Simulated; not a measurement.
**AgCl: a single point and what it writes**

The system is AgCl, a structure type of another compound, with these elements put in. Wanted, at the geometry given: its forces and stress, its levels, and how its atoms share the electrons.

Computed, not measured: unnamed code, DFT, PBEsol, no spin polarisation, plane waves, PAW.

**The experiment to reproduce.**

From a printed reference work, data compilation, for a bulk crystal of AgCl: band gap 3.249 eV (indirect).

The runs below are set against these values where they give the same quantity.

## Step 1: The system as given

It takes space group Fm-3m (No. 225, cubic). Conventional cell: a = 5.515 Å, b = 5.515 Å, c = 5.515 Å, α = 90.00°, β = 90.00°, γ = 90.00°. Cl (site symmetry m-3m) has 6 Ag at 2.76 Å as nearest neighbours. Around Ag (site symmetry m-3m) lie 6 Cl at 2.76 Å.

Coordinates:

```
CELL_PARAMETERS angstrom
0.00000 2.75747 2.75747
2.75747 0.00000 2.75747
2.75747 2.75747 0.00000
ATOMIC_POSITIONS crystal
Cl 0.50000 0.50000 0.50000
Ag 0.00000 0.00000 0.00000
```

The run starts from a saved solution of this cell (checkpoint.read), perhaps found on another mesh.

## Step 2: The run

The input, input.yaml:

```yaml
crystal:
  lattice:
    - [0.0, 2.757474, 2.757474]
    - [2.757474, 0.0, 2.757474]
    - [2.757474, 2.757474, 0.0]
  atoms:
    - { symbol: Cl, position: [0.5, 0.5, 0.5] }
    - { symbol: Ag, position: [0.0, 0.0, 0.0] }
  symmetry: { tolerance: 0.0003 }
kpoints:
  mp_grid: { grid: [11, 11, 11], shift: [0, 0, 0] }
  band_path:
    path:
      - [0.375, 0.375, 0.75]
      - [0.0, 0.0, 0.0]
      - [0.5, 0.5, 0.5]
      - [0.5, 0.25, 0.75]
      - [0.5, 0.0, 0.5]
    npoints: 13
magnetization:
  spin_polarized: false
scf:
  occupations: { method: fermi_dirac }
  lower_state_search: "off"
  max_iter: 200
hamiltonian:
  pseudopotentials: { kind: paw }
  xc: pbesol
basis:
  ecutwfc: 420
  fft_grid_basis: typed
output:
  forces: true
  stress: true
  eigenvalues: true
  bader: true
  populations: true
  elf: true
  write_potential: true
  volumetric_format: npy
  dos:
    e_range: [-12, 8]
    de: 0.05
    projected: { site_lists: { Ag: [Ag], Cl: [Cl] } }
checkpoint:
  read: saved_state
```

Standard output, shortened:

```text
Warning: checkpoint.read: basis.xc_grid differs: saved 1, current 2 (points along each axis for each point of the dense box; where the key is left out runs that use forces, runs that use the stress, dielectric runs by a finite field, finite-displacement phonons, runs of [...]
Warning: RAYON_NUM_THREADS=1 ignored (pool sized by the plan → 1); use --threads N
[...]
Pseudopotentials: kind: paw
Pseudopotential: Cl, paw, valence charge 7, recommended cutoff 420 eV (normal), Cl.paw
Pseudopotential: Ag, paw, valence charge 19, recommended cutoff 420 eV (normal), Ag.paw
Functional definition: PBEsol
[...]
Crystal: 2 atoms, lattice volume = 41.934 Å³
Basis set: ecut = 420 eV, 869 PW (Γ), exchange–correlation on 54×54×54 points (8 copies of the dense FFT grid, shifted against one another)
Bands: 17, of which v1, the nominal top of the filled ones, is band 13 counted from 1 (12 counted from 0)
Symmetry: 48 space group operations
Space group: Fm-3m (ITA 225), of the structure as read, at distance tolerance 1.0e-3 Å
k-points: 56 of 1331
[...]
SCF iter   1: F=—  HF=-8583.795770 eV  |F-HF|=—  |Δ(HF+E_count)|=         —  Δρ=6.73e-4  dr2=2.60e-4  ethr=7.33e-7  ⟨swp⟩=2.9  Hψ=6751  notcnv=0
[...]
SCF iter   5: F=-8583.795845 eV  HF=-8583.795845 eV  |F-HF|=1.71e-8  |Δ(HF+E_count)|=   4.73e-7  Δρ=6.69e-6  dr2=9.46e-9  ethr=3.85e-10  ⟨swp⟩=9.0  Hψ=6506  notcnv=0
[...]
NSCF: frozen V_eff on 53 k-points
SCF converged after 5 iterations
Free energy (F): -8583.795845 eV
[...]
E sigma→0 (E₀):  -8583.795652 eV
Entropy (-TS):   -0.000386 eV (-0.193 meV/atom)
Fermi energy:    8.874931 eV
[...]
--- Forces (eV/Å), atoms counted from 1 ---
  atom   1  Cl     0.00000000    -0.00000000     0.00000000
  atom   2  Ag    -0.00000000     0.00000000     0.00000000
[...]
--- Stress (GPa, compression-positive) ---
       -1.893197      -0.000000      -0.000000
        0.000000      -1.893197       0.000000
       -0.000000       0.000000      -1.893197
  P = ⅓ Tr σ = -1.8932 GPa (-18.932 kbar)
--- Band table (eV; the first three rows and the last of 56) ---
  k-point 0: bands = ["-81.4234", "-44.9808", "-44.9808", "-44.9808", "-6.9704", "5.7399", "5.7399", "5.7399", "5.7792", "5.7792", "5.8874", "5.8874", "5.8874", "9.0152", "18.8492", "18.8492", "18.8492"]
[...]
--- Löwdin populations: 2 sites ---
  site symbol       q [e]
     0     Cl      7.4694
     1     Ag     18.4387
  spilling = 0.003533 (of n_electrons = 26.000000)
--- Bader charges: 2 sites ---
  site symbol  charge [e]  shift [e]
     0     Cl     -0.5552     0.0001
     1     Ag      0.5552     0.0001
  estimated error of the sums over rays = 2.2e-4 e
```

It took 9.5 s on 1 thread of an Arm CPU, shared host; peak memory 0.33 GiB.

## Step 3: Forces on the atoms, stress on the cell

All forces vanish by the symmetry of the sites.

Principal stresses (compression positive): -1.89, -1.89, -1.89 GPa; their mean, the pressure, is -1.89 GPa.

## Step 4: Band structure

Levels near the valence-band top on the path at the path's corners (eV):

```
point  band 11  band 12  band 13  band 14  band 15  band 16
    K    -1.91    -1.72    -1.10     3.47     7.06     7.96
    Γ    -2.40    -2.40    -2.40     0.73    10.56    10.56
    L    -1.83     0.00     0.00     3.98     6.54     7.43
    W    -2.03    -2.03    -1.25     4.11     7.69     7.69
    X    -2.03    -2.03    -1.94     2.20     7.76     8.52
```

The same bands between the corners:

```
distance (1/Å)  band 13  band 14
          0.00    -1.10     3.47
          0.19    -0.46     4.47
          0.37    -0.10     5.04
          0.56    -0.16     3.95
          0.74    -0.64     2.79
          0.93    -1.33     1.67
          1.12    -2.08     0.85
          1.28    -2.20     0.81
          1.44    -1.69     1.38
          1.59    -1.19     2.19
          1.74    -0.73     3.00
          1.89    -0.35     3.61
          2.04    -0.09     3.91
          2.20     0.00     3.98
          2.32    -0.05     4.17
          2.44    -0.20     4.65
          2.57    -0.44     5.00
          2.69    -0.74     4.56
          2.81    -1.04     4.27
          2.94    -1.23     4.13
          3.04    -1.26     4.06
          3.13    -1.31     3.75
          3.22    -1.42     3.29
          3.31    -1.59     2.84
          3.40    -1.78     2.49
          3.48    -1.91     2.27
          3.57    -1.94     2.20
```

## Step 5: Density of states

Counts of states in windows (eV from the Fermi level; tetrahedra), total and projected:

```
from    to  total  Ag s  Ag d  Cl p
-6.0  -5.0   1.80  0.23  0.30  1.25
-5.0  -4.0   3.78  0.03  1.41  2.31
-4.0  -3.0   1.09  0.00  0.78  0.29
-3.0  -2.0   6.69  0.07  5.93  0.63
-2.0  -1.0   2.02  0.04  1.18  0.76
-1.0   0.0   0.63  0.00  0.32  0.30
 0.0   1.0   0.02  0.01  0.00  0.00
 1.0   2.0   0.11  0.08  0.00  0.02
 2.0   3.0   0.54  0.39  0.01  0.08
 3.0   4.0   1.05  0.63  0.01  0.17
```

## Step 6: Charges

Gathered by element (positive charge: electrons given up): Löwdin charges also hold the electrons that the projection spills.

```
element  atoms  Bader charge (e)  Bader volume (Å³)  Löwdin charge (e)
     Cl      1             -0.56               22.6              -0.47
     Ag      1             +0.56               19.3              +0.56
```

## Step 7: Maps of the fields

Maps in the plane spanned by b and c at height 0.500 along a (axes of the input's cell), one cell: b runs left to right (12 points from zero), c bottom to top (12 points), 60° apart. Inside the augmentation spheres the fields are the smooth ones.

Valence density. Ten steps from '0' (0.00 e/Å³) to '9' (1.76 e/Å³), finer at the low end (step k begins (100^(k/10) - 1)/99 of the way up):
```
334444333333
345666543333
346788764333
346899986433
346899998643
335799099753
334689999864
333468999864
333346788764
333334566654
333333344443
333333333333
```

ELF. Ten even steps from '0' (0.04) to '9' (0.85):
```
001221000000
015787510000
027999972000
028999998200
017996699710
005996169950
001799669971
000289999982
000027999972
000001578751
000000012210
000000000000
```

Atoms within 0.2 Å of the plane, in fractions of b and c: Cl at (0.50, 0.50).

Scans along the contacts give these minima of the density:

```
contact  length (Å)  minimum at (fraction)  density (e/Å³)   ELF
Cl1–Ag2       2.757                   0.50           0.239  0.14
```

## Step 8: Outcome

| quantity | value |
| --- | --- |
| largest force | 0.000 eV/Å |
| pressure | -1.9 GPa |
| formation energy (elements from separate runs) | -0.42 eV/atom |
| gap (mesh and path) | 0.73 eV, indirect |
| least direct gap | 2.90 eV |
| Bader charges | Cl -0.56, Ag +0.56 e |

What this shows: The levels show a gap of 0.73 eV, with the least direct gap at 2.90 eV. Gaps from semilocal functionals tend to lie below the measured ones. By Bader's partition Ag gives up most (+0.56 e) and Cl takes most (-0.56 e). At -1.9 GPa the cell is stretched and would shrink. Against the elements' reference phases (Cl2 molecule, Ag fcc; separate runs with the same functional) the formation energy is -0.42 eV per atom, so it is bound against them, though other compounds may compete.

Against the measured gap of AgCl, 3.249 eV (indirect; a printed reference work, data compilation), the calculated 0.73 eV is off by -77.6 %. So large a miss can be the level of theory's own, or it may mean another phase, state or a wrong row. The calculation is for zero temperature, without spin-orbit coupling, at a pressure of -1.9 GPa, and reads a Kohn-Sham gap on the points sampled.
